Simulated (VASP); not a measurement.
# In2H in VASP: further runs

The runs below take In2H through single point, with PBE.

All numbers are computed with VASP 6.6.1; they aren't measurements. Logs are shortened: lines on timing, memory, paths and dates and some standing lists are left out, and cuts for length are marked.

### Step 1. The cell of the first run

The cell holds a sheet with vacuum, 3 atoms: a = 4.956 Å, b = 4.956 Å, c = 25.487 Å, α = 90.00°, β = 90.00°, γ = 120.00°.

The cell was built by a generator and needn't be a form met in nature.

### Step 2. Single point, PBE (species swapped into a sheet of the MB2-top type)

Input file INCAR:

```
SYSTEM = In2H
PREC = Accurate
ENCUT = 520
EDIFF = 1E-6
ISMEAR = 0
SIGMA = 0.1
LREAL = .FALSE.
LASPH = .TRUE.
NELM = 100
ALGO = Fast
ISIF = 2
LWAVE = .FALSE.
LCHARG = .FALSE.
LDIPOL = .TRUE.
IDIPOL = 3
DIPOL = 0.5 0.5 0.289
GGA = PE
NBANDS = 20
```

Input file KPOINTS:

```
regular mesh
0
G
  12 12 1
  0 0 0
```

Input file POSCAR:

```
In2H
1.0
    4.9556762956      0.0000000032      0.0000000000
   -2.4778381506      4.2917415633      0.0000000000
    0.0000000000      0.0000000000     25.4870686000
In H
2 1
Direct
    0.3333333333      0.6666666667      0.2886683952
    0.6666666667      0.3333333333      0.2886683952
    0.0000000000      0.0000000000      0.2889155511
```

Potentials or basis: VASP PAW PBE potentials, release 64 (In_d, H).

Launch:

```
cat potpaw_PBE.64/In_d/POTCAR potpaw_PBE.64/H/POTCAR > POTCAR
mpirun -np 1 vasp_std > vasp.out
```

OUTCAR:

```text
SYSTEM = In2H
   PREC = Accurate
   ENCUT = 520
   EDIFF = 1E-6
   ISMEAR = 0
   LREAL = .FALSE.
   LASPH = .TRUE.
   NELM = 100
   ISIF = 2
   GGA = PE

 ion  position               nearest neighbor table
   1  0.333  0.667  0.289-   2 2.86   2 2.86   2 2.86
   2  0.667  0.333  0.289-   1 2.86   1 2.86   1 2.86
   3  0.000  0.000  0.289-

  LATTYP: Found a hexagonal cell.
 ALAT       =     4.9556762956
 C/A-ratio  =     5.1430051278

  Lattice vectors:

 A1 = (   4.9556762956,   0.0000000032,   0.0000000000)
 A2 = (  -2.4778381506,   4.2917415633,   0.0000000000)
 A3 = (   0.0000000000,   0.0000000000,  25.4870686000)

Analysis of symmetry for initial positions (statically):
=====================================================================
 Subroutine PRICEL returns:
 Original cell was already a primitive cell.

 Routine SETGRP: Setting up the symmetry group for a
 hexagonal supercell.

 Subroutine GETGRP returns: Found 12 space group operations
 (whereof 12 operations were pure point group operations)
 out of a pool of 24 trial point group operations.

The static configuration has the point symmetry C_6v.

Analysis of symmetry for dynamics (positions and initial velocities):
=====================================================================
 Subroutine PRICEL returns:
 Original cell was already a primitive cell.

 Routine SETGRP: Setting up the symmetry group for a
 hexagonal supercell.

 Subroutine GETGRP returns: Found 12 space group operations
 (whereof 12 operations were pure point group operations)
 out of a pool of 24 trial point group operations.

The dynamic configuration has the point symmetry C_6v.

 Subroutine INISYM returns: Found 12 space group operations
 (whereof 12 operations are pure point group operations),
 and found     1 'primitive' translations

----------------------------------------------------------------------------------------

                                     Primitive cell

  volume of cell :     542.0713

  direct lattice vectors                    reciprocal lattice vectors
     4.955676296  0.000000003  0.000000000     0.201788805  0.116502821  0.000000000
    -2.477838151  4.291741563  0.000000000    -0.000000000  0.233005642  0.000000000
     0.000000000  0.000000000 25.487068600     0.000000000  0.000000000  0.039235583

  length of vectors
     4.955676296  4.955676296 25.487068600     0.233005642  0.233005642  0.039235583

[... 83 lines left out ...]
   ISYM   =      2    0-nonsym 1-usesym 2-fastsym
   POTIM  = 0.5000    time-step for ionic-motion
   TEBEG  =    0.0;   TEEND  =   0.0 temperature during run
   PSTRESS=    0.0 pullay stress
   NELECT =      27.0000    total number of electrons
   NUPDOWN=      -1.0000    fix difference up-down
   EMIN   =  10.00;   EMAX   =-10.00  energy-range for DOS
   EFERMI =   0.00;   METHOD = LEGACY
   ISMEAR =     0;   SIGMA  =   0.10  broadening in eV -4-tet -1-fermi 0-gaus
   EFERMI_NEDOS =   21; number of points for ismear=-14 and -15
   IALGO  =     68    algorithm
   IMIX   =      4    mixing-type and parameters
     AMIX     =   0.40;   BMIX     =  1.00
     AMIX_MAG =   1.60;   BMIX_MAG =  1.00
  volume/ion in A,a.u.               =     180.69      1219.36
  Fermi-wavevector in a.u.,A,eV,Ry     =   0.602343  1.138263  4.936428  0.362817
  Thomas-Fermi vector in A             =   1.654916
   LORBIT       =      0    0 simple, 1 ext, 2 COOP (PROOUT), +10 PAW based schemes
   GGA     = PE    functional components
   LHFCALC =     F    Hartree Fock is set to
   AEXX    =    0.0000 exact exchange contribution
   IVDW    =     0    specifies the selected vdW correction
   LEPSILON=     F    determine dielectric tensor
   LRPA    =     F    only Hartree local field effects (RPA)
 non-spin polarized calculation
 RMM-DIIS sequential band-by-band and
 Gauss-broadening in eV      SIGMA  =   0.10
  energy-cutoff  :      520.00
  volume of cell :      542.07
 maximum number of plane-waves:     14626
 NGX is ok and might be reduce to    40
   NGX = 19   NGY = 19   NGZ = 95

 dipolmoment           0.000000      0.000000     -0.000002 electrons x Angstroem

 number of electron      27.0000004 magnetization

 dipolmoment           0.000000      0.000000      0.000331 electrons x Angstroem

 Free energy of the ion-electron system (eV)
  ---------------------------------------------------
  ext. energy  EPLUGINS =         0.00000000
  ---------------------------------------------------
  free energy    TOTEN  =        -5.93326091 eV

  energy without entropy =       -5.92668047  energy(sigma->0) =       -5.92997069

 E-fermi :  -2.8330     XC(G=0):  -1.7167

 val. band max:       -2.8706867389   @ k =   0.2500   0.0000   0.0000
 cond. band min:      -2.7543139498   @ k =   0.3333   0.0000   0.0000
 fundamental gap:      0.1163727891
 Fermi energy:        -2.8330461885

 k-point     1 :       0.0000    0.0000    0.0000
  band No.  band energies     occupation
      1     -17.8104      2.00000
      2     -17.6857      2.00000
      3     -17.6857      2.00000
      4     -17.6764      2.00000
      5     -17.6764      2.00000
      6     -17.4291      2.00000
[... 426 lines left out ...]
     19       2.3133      0.00000
     20       2.9386      0.00000

------------------------ aborting loop because EDIFF is reached ----------------------------------------

 vacuum level on the upper side and lower side of the slab       (xc-potential included)        -0.004        -0.007

  FORCE on cell =-STRESS in cart. coord.  units (eV):
  Direction    XX          YY          ZZ          XY          YZ          ZX
  --------------------------------------------------------------------------------------
  -------------------------------------------------------------------------------------
  Total       -0.0519067     -0.0519067     -0.0353868      0.0000000      0.0000000     -0.0000000
  in kB       -0.1534184     -0.1534184     -0.1045913      0.0000000      0.0000000     -0.0000000
  external PRESSURE =      -0.1371427 kB  Pullay stress =       0.0000000 kB

 VOLUME and BASIS-vectors are now :
 -----------------------------------------------------------------------------
  energy-cutoff  :      520.00
  volume of cell :      542.07
      direct lattice vectors                 reciprocal lattice vectors
     4.955676296  0.000000003  0.000000000     0.201788805  0.116502821  0.000000000
    -2.477838151  4.291741563  0.000000000    -0.000000000  0.233005642  0.000000000
     0.000000000  0.000000000 25.487068600     0.000000000  0.000000000  0.039235583

 POSITION                                       TOTAL-FORCE (eV/Angst)
 -----------------------------------------------------------------------------------
     -0.00000      2.86116      7.35731         0.000000     -0.000000      0.001778
      2.47784      1.43058      7.35731        -0.000000      0.000000      0.001778
      0.00000      0.00000      7.36361         0.000000     -0.000000     -0.003556
 -----------------------------------------------------------------------------------
    total drift:                               -0.000000     -0.000000      0.000714

  FREE ENERGIE OF THE ION-ELECTRON SYSTEM (eV)
  ---------------------------------------------------
  free  energy   TOTEN  =        -5.9332609135 eV

  energy  without entropy=       -5.9266804690  energy(sigma->0) =       -5.92997069

 vacuum level on the upper side and lower side of the slab         1.148         1.145
```

Wall time 3.4 min (1 thread of Intel Xeon 6975P-C (Granite Rapids), shared host); peak memory 0.73 GiB.

Results:

| Property | Result |
| --- | --- |
| Free energy | -5.9333 eV |
| Largest force | 0.004 eV/Å |
| Band gap on the k mesh | none (metal or under the smearing width) |

Forces on the atoms (eV/Å):
```
In   0.000  0.000  0.002
In   0.000  0.000  0.002
H    0.000  0.000 -0.004
```

[end of part 1 of 2]
